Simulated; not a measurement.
The calculation used an electronic-structure code, DFT PBE, scalar-relativistic, plane waves, PAW. All cells share a 420 eV cutoff and Γ-centred k meshes spaced at most about 0.3 Å⁻¹ (2π included). No spin polarisation in the final relaxations.

All energies are static (0 K, no zero-point motion).

Two relaxed structures of AsO2:

A.

```cif
data_structure
_symmetry_space_group_name_H-M 'P1'
_symmetry_Int_Tables_number 1
_cell_length_a 4.8462
_cell_length_b 4.8772
_cell_length_c 8.4616
_cell_angle_alpha 91.785
_cell_angle_beta 103.720
_cell_angle_gamma 97.443
_cell_volume 192.26
loop_
_atom_site_label
_atom_site_type_symbol
_atom_site_symmetry_multiplicity
_atom_site_Wyckoff_symbol
_atom_site_fract_x
_atom_site_fract_y
_atom_site_fract_z
_atom_site_occupancy
As1 As 1 a 0.81674 0.48540 0.96727 1
As2 As 1 a 0.53355 0.87743 0.50182 1
As3 As 1 a 0.97082 0.96879 0.24753 1
As4 As 1 a 0.06136 0.05951 0.76147 1
O1 O 1 a 0.79124 0.20896 0.14881 1
O2 O 1 a 0.07620 0.73034 0.12177 1
O3 O 1 a 0.10502 0.30969 0.92216 1
O4 O 1 a 0.87620 0.74993 0.78850 1
O5 O 1 a 0.75690 0.77408 0.35123 1
O6 O 1 a 0.30645 0.10945 0.37108 1
O7 O 1 a 0.81931 0.16489 0.58876 1
O8 O 1 a 0.38620 0.06153 0.72960 1
```

B.

```cif
data_structure
_symmetry_space_group_name_H-M 'P4_2/mmc'
_symmetry_Int_Tables_number 131
_cell_length_a 5.5882
_cell_length_b 5.5882
_cell_length_c 9.4079
_cell_angle_alpha 90.000
_cell_angle_beta 90.000
_cell_angle_gamma 90.000
_cell_volume 293.79
loop_
_atom_site_label
_atom_site_type_symbol
_atom_site_symmetry_multiplicity
_atom_site_Wyckoff_symbol
_atom_site_fract_x
_atom_site_fract_y
_atom_site_fract_z
_atom_site_occupancy
As1 As 2 d 0.50000 0.00000 0.00000 1
As2 As 2 e 0.00000 0.00000 0.25000 1
O1 O 8 o 0.25842 0.00000 0.15172 1
```

Task: Which is lower in energy, and by how much?

Result: A is lower, by 259 meV/atom. A has space group P1 (No. 1), 16.0 Å³/atom and a gap of 3.32 eV on its mesh; B has space group P4_2/mmc (No. 131), 24.5 Å³/atom and a gap of 1.45 eV. Counting O atoms around As (those within 1.25 times the shortest such distance or 1.15 times the sum of covalent radii; a plus sign parts nearer from farther groups; a slash parts the counts of unlike sites), A has As 3/2+2/4 and B has As 4. The denser one is the lower, and pressure would at first widen the difference. In A, around As on its first site lie 2 O at 1.84–1.86 Å and 2 O at 2.07–2.09 Å; As on its second site is surrounded by 3 O at 1.84–1.95 Å; O on its first site is surrounded by 1 As at 1.68 Å and 1 As at 2.09 Å; 9 more sites not described. In B, around As on a site of symmetry mmm lie 4 O at 1.96 Å; As on a site of symmetry -4m2 is surrounded by 4 O at 1.71 Å; O has 1 As at 1.71 Å and 1 As at 1.96 Å. Both come from invented guesses. The part of the Crystallography Open Database at hand lists AsO2 in space group No. 62, which no cell shown has.

Kohn–Sham gaps at this level usually fall short of measured ones. Cells relaxed within their symmetry can be saddle points. The P1 cell of AsO2 came from shaking the P4_2/mmc one.

Timing: of two of the runs behind this (PBE cell relaxation; inputs of 12 atoms), the shorter took 2.6 min of wall time and the longer 11 min, on one thread of Arm Neoverse V1. Launch command: `dft run input.yaml --threads 1 --pin off --max-ram 2560MiB --backend cpu --events-out ev --progress --plain --runs-dir out`. The hosts were shared, and the program was a development build.
